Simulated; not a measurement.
**Rb₂CrF₆, relaxation**

Launch command:

```bash
dft run input.yaml --threads 2 --pin off --max-ram 4096MiB --backend cpu --events-out ev --progress --plain --runs-dir out
```

input.yaml:

```yaml
crystal:
  lattice:
    - [0.0, 4.25949772, 4.25949772]
    - [4.25949772, 0.0, 4.25949772]
    - [4.25949772, 4.25949772, 0.0]
  atoms:
    - { symbol: Cr, position: [0.0, 0.0, 0.0], spin: 2.0 }
    - { symbol: Rb, position: [0.25, 0.25, 0.25] }
    - { symbol: Rb, position: [0.75, 0.75, 0.75] }
    - { symbol: F, position: [0.781430164, 0.218569836, 0.218569836] }
    - { symbol: F, position: [0.218569836, 0.781430164, 0.781430164] }
    - { symbol: F, position: [0.218569836, 0.781430164, 0.218569836] }
    - { symbol: F, position: [0.781430164, 0.218569836, 0.781430164] }
    - { symbol: F, position: [0.218569836, 0.218569836, 0.781430164] }
    - { symbol: F, position: [0.781430164, 0.781430164, 0.218569836] }
  symmetry: { detect: false, time_reversal: true }
kpoints:
  mp_grid: { grid: [5, 5, 5], shift: [0, 0, 0] }
magnetization:
  spin_polarized: true
scf:
  occupations: { method: fermi_dirac }
  lower_state_search: "off"
hamiltonian:
  pseudopotentials: { kind: paw }
  xc: pbe
  hubbard:
    projectors: all-electron-ortho-atomic
    sites: [{ species: Cr, l: d, u_eff: 5.9 }]
basis:
  ecutwfc: 420
  fft_grid_basis: typed
relax:
  max_steps: 60
  cell: { p_target: 5.0 }
output:
  forces: true
  stress: true
  eigenvalues: true
  bader: true
  populations: true
  elf: true
  write_potential: true
  volumetric_format: npy
  dos:
    e_range: [-12, 8]
    de: 0.05
    projected: { site_lists: { Cr: [Cr], F: [F], Rb: [Rb] } }
checkpoint:
  read: saved_state
```

Origin of the cell: a known structure type with other elements, at an estimated volume, so it need not be a known compound.

The smearing width isn't typed, so it takes its default of 0.1 eV.

The saved state is a converged single point of the same cell, with its larger moments on Cr1 up.

The program first moved the atoms by about 0.01 Å at random, to leave a saddle point that the symmetry would hold.

Steps («new basis» is an SCF on plane waves selected anew at the same cell):

| step | ΔH (meV/atom) | max force component (eV/Å) | P (GPa) | volume (Å³) | SCF iterations | step was |
| --- | --- | --- | --- | --- | --- | --- |
| 1 | 0.0 | 0.494 | 0.83 | 154.56 | 16 | accepted |
| 2 | -21.9 | 0.315 | 6.60 | 133.08 | 9 | accepted |
| 3 | -11.5 | 1.124 | 9.82 | 137.27 | 11 | rejected |
| 4 | -25.1 | 0.165 | 5.61 | 136.92 | 18 | accepted |
| 5 | -25.2 | 0.009 | 5.12 | 139.52 | 10 | accepted |
| 6 | -25.0 | 0.006 | 5.01 | 139.92 | 11 | accepted |
| 7 | -22.4 | 0.006 | 4.58 | 139.92 | 14 | new basis |
| 8 | -23.1 | 0.011 | 5.04 | 138.45 | 6 | accepted |
| 9 | -23.1 | 0.005 | 5.00 | 138.57 | 6 | accepted |
| 10 | -22.6 | 0.005 | 4.95 | 138.57 | 7 | new basis |
| 11 | -22.7 | 0.011 | 5.01 | 138.44 | 11 | rejected |
| 12 | -22.7 | 0.002 | 4.99 | 138.47 | 14 | accepted |
| 13 | -22.6 | 0.002 | 4.99 | 138.47 | 5 | new basis |

Step 1, with forces in eV/Å:

```xyz
9
Lattice="0.000 4.259 4.259 4.259 0.000 4.259 4.259 4.259 0.000" Properties=species:S:1:pos:R:3:forces:R:3 pbc="T T T" step=1
Cr    0.001   -0.010   -0.002   -0.013    0.494    0.191
Rb    2.132    2.139    2.134   -0.013   -0.022    0.002
Rb    6.385    6.398    6.393    0.011   -0.008   -0.012
F     1.863    4.266    4.267   -0.247   -0.020   -0.055
F     6.663    4.263    4.266    0.147   -0.053   -0.002
F     4.259    1.872    4.258    0.037   -0.424   -0.032
F     4.251    6.657    4.254    0.006    0.088    0.055
F     4.252    4.266    1.862    0.010   -0.072   -0.261
F     4.253    4.259    6.665    0.062    0.017    0.113
```

Step 2, with forces in eV/Å:

```xyz
9
Lattice="0.000 4.052 4.046 4.048 -0.001 4.047 4.054 4.059 -0.007" Properties=species:S:1:pos:R:3:forces:R:3 pbc="T T T" step=2
Cr   -0.002   -0.001    0.001    0.025    0.278    0.113
Rb    2.018    2.022    2.027    0.012    0.021   -0.004
Rb    6.081    6.087    6.059   -0.016    0.005    0.013
F     1.848    4.062    4.045   -0.174   -0.007   -0.021
F     6.254    4.058    4.048    0.124   -0.024   -0.003
F     4.052    1.862    4.041    0.011   -0.315   -0.004
F     4.045    6.267    4.046   -0.003    0.064    0.015
F     4.046    4.059    1.845    0.002   -0.022   -0.195
F     4.052    4.061    6.250    0.017    0.000    0.088
```

Step 4, with forces in eV/Å:

```xyz
9
Lattice="0.000 4.092 4.085 4.087 0.000 4.085 4.093 4.098 -0.006" Properties=species:S:1:pos:R:3:forces:R:3 pbc="T T T" step=4
Cr   -0.002    0.001    0.002    0.014    0.143    0.056
Rb    2.039    2.044    2.047    0.005    0.010   -0.002
Rb    6.138    6.147    6.120   -0.007    0.003    0.006
F     1.846    4.102    4.083   -0.084   -0.006   -0.010
F     6.331    4.096    4.088    0.060   -0.010   -0.002
F     4.091    1.857    4.080    0.004   -0.165    0.000
F     4.083    6.345    4.087    0.002    0.036    0.006
F     4.085    4.097    1.844    0.001   -0.010   -0.091
F     4.091    4.101    6.327    0.007   -0.001    0.037
```

Step 5, with forces in eV/Å:

```xyz
9
Lattice="0.001 4.118 4.109 4.112 0.000 4.110 4.119 4.126 -0.007" Properties=species:S:1:pos:R:3:forces:R:3 pbc="T T T" step=5
Cr   -0.002    0.004    0.002    0.002    0.000   -0.002
Rb    2.054    2.062    2.057   -0.001    0.001    0.002
Rb    6.174    6.190    6.159    0.001    0.001   -0.002
F     1.845    4.127    4.105   -0.004    0.005    0.002
F     6.383    4.124    4.111    0.003   -0.005   -0.001
F     4.115    1.850    4.106    0.006    0.008   -0.001
F     4.112    6.402    4.111   -0.005   -0.009    0.002
F     4.111    4.124    1.841    0.000   -0.002   -0.007
F     4.118    4.128    6.375   -0.003    0.000    0.007
```

Step 7, with forces in eV/Å:

```xyz
9
Lattice="0.001 4.122 4.113 4.116 0.000 4.114 4.123 4.129 -0.007" Properties=species:S:1:pos:R:3:forces:R:3 pbc="T T T" step=7
Cr   -0.002    0.004    0.002    0.000   -0.006   -0.003
Rb    2.055    2.064    2.060    0.000    0.000   -0.001
Rb    6.180    6.194    6.165    0.000    0.001    0.001
F     1.844    4.131    4.109    0.000    0.001    0.000
F     6.391    4.127    4.115    0.000    0.001    0.001
F     4.121    1.850    4.110    0.000    0.000    0.000
F     4.115    6.408    4.115    0.001    0.005   -0.001
F     4.115    4.127    1.841   -0.001    0.000    0.002
F     4.121    4.132    6.384   -0.001    0.000    0.000
```

Step 13, with forces in eV/Å:

```xyz
9
Lattice="0.001 4.107 4.099 4.102 0.000 4.100 4.109 4.115 -0.007" Properties=species:S:1:pos:R:3:forces:R:3 pbc="T T T" step=13
Cr   -0.002    0.004    0.002    0.001    0.002    0.000
Rb    2.048    2.056    2.053    0.000    0.001    0.000
Rb    6.159    6.173    6.144    0.000    0.000    0.000
F     1.844    4.117    4.095    0.001   -0.001    0.000
F     6.363    4.112    4.102   -0.001    0.000    0.000
F     4.106    1.850    4.095    0.000   -0.001    0.000
F     4.100    6.380    4.102    0.001    0.000    0.000
F     4.101    4.112    1.840   -0.001   -0.001    0.001
F     4.107    4.118    6.357   -0.001   -0.001   -0.001
```

| Item | Value |
| --- | --- |
| Enthalpy lowered by | 22.6 meV/atom |
| Volume change | -10.41 % |
| Final pressure | 4.99 GPa |
| Relaxation steps listed | 13 |
| Site moments at the end (small spheres, which read low) | Cr1 +1.7 μB |
| Total moment | 2.00 μB |

Caveats: the displaced walk ended near the symmetry of the start; the magnetic state was chosen at the start cell and may not be the lowest after relaxing; the program displaced the start to leave a saddle point.

It ran for 18 min on 2 threads of Arm Neoverse V1, with other jobs on the host, peak memory 1.1 GiB, from a saved density.
